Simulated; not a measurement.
AlBP₂ as one 8-atom ordering (I-42d) on the zincblende lattice was put through the program (plane waves). The starting cell comes from a relaxation with PBE.

Starting structure:
```
CELL_PARAMETERS angstrom
-2.55398 2.55398 4.85513
2.55398 -2.55398 4.85513
2.55398 2.55398 -4.85513
ATOMIC_POSITIONS crystal
B 0.00000 0.00000 0.00000
P 0.37500 0.31634 0.44134
B 0.75000 0.25000 0.50000
P 0.06634 0.62500 0.94134
Al 0.50000 0.50000 0.00000
P 0.87500 0.93366 0.55866
Al 0.25000 0.75000 0.50000
P 0.68366 0.12500 0.05866
```

The log, with set-up remarks and timings taken out:
```
Pseudopotential: B, paw, valence charge 3, recommended cutoff 500 eV (meta_gga)
Pseudopotential: P, paw, valence charge 5, recommended cutoff 500 eV (meta_gga)
Pseudopotential: Al, paw, valence charge 3, recommended cutoff 500 eV (meta_gga)
Functional definition: r2SCAN
Crystal: 8 atoms, lattice volume = 126.676 Å³
Basis set: ecut = 500 eV, 3201 PW (Γ)
Bands: 24, of which v1, the nominal top of the filled ones, is band 16 counted from 1 (15 counted from 0)
Symmetry: 8 space group operations
Space group: I-42d (ITA 122)
k-points: 30 of 216 (time reversal used)
preconditioner: auto → Resta (q_TF=auto, 2.169 Å⁻¹)  ε∞=4.6  [insulator: Δε(μ)=1.088 eV  σ=0.020 eV  ℏωp=18.7 eV]
relax step 1: F+E_penalty+E_count = -4434.09648148 eV  max|allowed force component| = 1.547e-1 eV/Å  Δτ_max = 0.0000 Å  P = -1.104 GPa  Ω = 126.676 Å³
relax step 2: F+E_penalty+E_count = -4434.10298534 eV  max|allowed force component| = 2.534e-2 eV/Å  Δτ_max = 0.0074 Å  P = -0.206 GPa  Ω = 125.786 Å³
relax step 3: F+E_penalty+E_count = -4434.10328695 eV  max|allowed force component| = 3.593e-3 eV/Å  Δτ_max = 0.0014 Å  P = +0.021 GPa  Ω = 125.580 Å³
relax step 4: F+E_penalty+E_count = -4434.10318890 eV  max|allowed force component| = 3.666e-3 eV/Å  Δτ_max = 0.0000 Å  P = +0.021 GPa  Ω = 125.580 Å³  (SCF on a basis re-selected at this cell)
Free energy (F): -4434.103189 eV
Fermi energy:    7.512135 eV
--- Forces (eV/Å), atoms counted from 1 ---
  atom   1  B       0.00000      0.00000      0.00000
  atom   2  P       0.00367      0.00000      0.00000
  atom   3  B       0.00000      0.00000      0.00000
  atom   4  P       0.00000      0.00367      0.00000
  atom   5  Al      0.00000      0.00000      0.00000
  atom   6  P     -0.00367      0.00000      0.00000
  atom   7  Al      0.00000      0.00000      0.00000
  atom   8  P       0.00000    -0.00367      0.00000
--- Stress (GPa, compression-positive) ---
        0.048101       0.000000       0.000000
        0.000000       0.048101       0.000000
        0.000000       0.000000      -0.034017
  P = ⅓ Tr σ = 0.0207 GPa (0.207 kbar)
--- Relaxed structure (3 steps of the walk, 3 accepted, 1 SCFs on fresh bases) ---
  F+E_penalty+E_count = -4434.10318890 eV   max|allowed force component| = 3.666e-3 eV/Å
  cell:  # Å, volume = 125.5799 Å³
    - [-2.543891, 2.543891, 4.851357]
    - [2.543891, -2.543891, 4.851357]
    - [2.543891, 2.543891, -4.851357]
  atoms:
    - { symbol: B, position: [0.000000, 0.000000, 0.000000] }
    - { symbol: P, position: [0.375000, 0.318067, 0.443067] }
    - { symbol: B, position: [0.750000, 0.250000, 0.500000] }
    - { symbol: P, position: [0.068067, 0.625000, -0.056933] }
    - { symbol: Al, position: [0.500000, 0.500000, 0.000000] }
    - { symbol: P, position: [0.875000, 0.931933, 0.556933] }
    - { symbol: Al, position: [0.250000, 0.750000, 0.500000] }
    - { symbol: P, position: [0.681933, 0.125000, 0.056933] }
```

Task: What input produced it? Give the YAML.

Result:
```yaml
crystal:
  # lattice and atoms as above
kpoints:
  mp_grid: { grid: [6, 6, 6] }
hamiltonian:
  xc: r2scan
scf:
  occupations: { method: fermi_dirac, width: 0.02 }
relax:
  f_tol: 0.005
  cell: {}
```
The relax steps with a changing cell volume need the relax block with cell. Keys that aren't typed take their defaults; thresholds and the kind of smearing can't be read off these lines.

Command: `dft run input.yaml --threads 4 --pin off --max-ram 6451MiB --backend cpu --events-out ev --progress --plain --runs-dir out`. It took 34 s on 4 threads of Intel(R) Xeon(R) Processor @ 2.50GHz (Skylake/Cascade Lake), on a shared host, load about 0.9 per core; peak host memory 0.79 GiB.

Note: simulated data, non-magnetic, for a generated structure that need not be the stable one.
